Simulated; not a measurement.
## ScAl$_{3}$N$_{4}$ (Pmn2_1) at 2 levels of theory

One geometry, relaxed with PBE; plane waves with PAW potentials, scalar-relativistic. No spin polarisation. Gaps are the least over mesh and band path; pressure is positive in compression.

```cif
data_structure
_symmetry_space_group_name_H-M 'Pmn2_1'
_symmetry_Int_Tables_number 31
_cell_length_a 6.4832
_cell_length_b 5.6099
_cell_length_c 5.0647
_cell_angle_alpha 90.000
_cell_angle_beta 90.000
_cell_angle_gamma 90.000
_cell_volume 184.20
loop_
_atom_site_label
_atom_site_type_symbol
_atom_site_symmetry_multiplicity
_atom_site_Wyckoff_symbol
_atom_site_fract_x
_atom_site_fract_y
_atom_site_fract_z
_atom_site_occupancy
Sc1 Sc 2 a 0.00000 0.83657 0.99082 1
Al1 Al 2 a 0.00000 0.17878 0.50489 1
Al2 Al 4 b 0.25029 0.33778 0.00451 1
N1 N 2 a 0.00000 0.19564 0.88131 1
N2 N 2 a 0.00000 0.84138 0.41865 1
N3 N 4 b 0.23413 0.34399 0.38015 1
```

```
level  cutoff (eV)  k mesh  gap (eV)  pressure (GPa)
  PBE          420   4×4×6      3.67             0.0
```

Q: What comes out on the same cell with r2SCAN?

A:
```json
{"level": "r2SCAN", "cutoff (eV)": "500", "k mesh": "4×4×6", "gap (eV)": "4.21", "pressure (GPa)": "-3.7"}
```

The cell was found from a proposed guess, not taken from experiment.

Wall-clock times with 16 atoms in the input, where recorded: PBE cell relaxation (2 runs), 25 to 71 s each; PBE single point, 2.2 min; r2SCAN single point, 3.3 min. They ran on one thread of Intel Xeon 6975P-C (Granite Rapids). This isn't a like-for-like benchmark. The hosts were shared, and the program was a development build.
